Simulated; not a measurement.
The calculation used DFT PBE, scalar-relativistic, plane waves, PAW. Settings: cutoff 420 eV, Γ-centred meshes spaced at most about 0.3 Å⁻¹, and about 0.25 Å⁻¹ or finer for metals (2π included), Gaussian smearing. No spin polarisation.

Each guess is relaxed in cell and atoms at zero pressure, on a coarse mesh first where it starts far from rest and then on a converged one. The steps can't lower the symmetry of the start, but it can rise. Energies are static (0 K, no zero-point motion).

Two unrelaxed guesses for MgCd3O4:

A.

```
Mg Cd O
1.0
     5.00328    0.00000    0.00000
     0.00000    5.00328    0.00000
     0.00000    0.00000    5.00328
Mg Cd O
1 3 4
Direct
  0.50000 0.50000 0.50000
  0.50000 0.00000 0.00000
  0.00000 0.00000 0.50000
  0.00000 0.50000 0.00000
  0.00000 0.50000 0.50000
  0.50000 0.50000 0.00000
  0.00000 0.00000 0.00000
  0.50000 0.00000 0.50000
```

B.

```
Mg Cd O
1.0
     3.53785    0.00000    0.00000
     0.00000    5.00328    0.00000
     0.00000    0.00000    7.07571
Mg Cd O
1 3 4
Cartesian
  0.0000 0.0000 0.0000
  1.7689 2.5016 1.7689
  0.0000 0.0000 3.5379
  1.7689 2.5016 5.3068
  0.0000 2.5016 0.0000
  1.7689 0.0000 1.7689
  0.0000 2.5016 3.5379
  1.7689 0.0000 5.3068
```

**Question.** Where do they end, and which end is lower?

**Answer.** B ends lower, by 28 meV/atom. A: Pm-3m at 15.7 Å³/atom → Pm-3m at 12.8 Å³/atom; B: Pmmm at 15.7 Å³/atom → Pmmm at 12.7 Å³/atom. Counting O atoms around Cd and Mg (those within 1.25 times the shortest such distance or 1.15 times the sum of covalent radii), the end of A and the end of B both have Mg 6, Cd 6. End of A. Conventional cell: a = 4.680 Å. Mg is surrounded by 6 O at 2.34 Å; around Cd lie 6 O at 2.34 Å; O on a site of symmetry 4/mmm has 2 Mg at 2.34 Å and 4 Cd at 2.34 Å; 1 more site not described. End of B. Conventional cell: a = 3.276 Å, b = 4.667 Å, c = 6.643 Å. Mg has 6 O at 2.21–2.33 Å; Cd on a site of symmetry mm2 is surrounded by 6 O at 2.31–2.36 Å; around O on a site of symmetry mmm lie 4 Cd at 2.31 Å and 2 Mg at 2.33 Å; 3 more sites not described.

Cells without such a test can be saddle points. Shaken at random and relaxed again, the end of B came back. For metals, differences of a few meV/atom aren't resolved.
